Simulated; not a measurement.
Theory: DFT PBE, scalar-relativistic, plane waves, PAW. All cells share a 420 eV cutoff and Γ-centred k meshes spaced at most about 0.3 Å⁻¹ (about 0.25 or finer for metals, 2π included). No spin polarisation.

All energies are static (0 K, no zero-point motion).

Compare these two cells of Sn2F, each relaxed at this level.

1.

```
Sn F
1.0
     5.43496    0.00000    0.00000
     0.00000    5.43496    0.00000
     0.00000    0.00000    5.43496
Sn F
4 2
Direct
  0.25000 0.25000 0.25000
  0.25000 0.75000 0.75000
  0.75000 0.75000 0.25000
  0.75000 0.25000 0.75000
  0.00000 0.00000 0.00000
  0.50000 0.50000 0.50000
```

2.

```
Sn F
1.0
    -1.66142    2.70649    3.91280
     1.66142   -2.70649    3.91280
     1.66142    2.70649   -3.91280
Sn F
2 1
Direct
  0.71438 0.71438 0.00000
  0.28562 0.28562 0.00000
  0.00000 0.00000 0.00000
```

Problem. Which is lower in energy, and by how much?

Solution. Cell 2 is lower, by 233 meV/atom. Cell 1 has the cuprite type, space group Pn-3m (No. 224), 26.8 Å³/atom and no gap on its mesh; cell 2 has space group Immm (No. 71), 23.5 Å³/atom and no gap. Counting F atoms around Sn (those within 1.25 times the shortest such distance or 1.15 times the sum of covalent radii, 1.27 where that leaves under three; the shortest distance is added where it exceeds 1.18 times the sum of covalent radii), cell 1 has Sn 2 from 2.4 Å and cell 2 has Sn 1. The denser one is the lower, and pressure would at first widen the difference. Both come from invented guesses.

In Immm an odd number of electrons in the primitive cell allows no gap without spin; a larger cell or a magnetic state could open one. Cells relaxed within their symmetry can be saddle points.
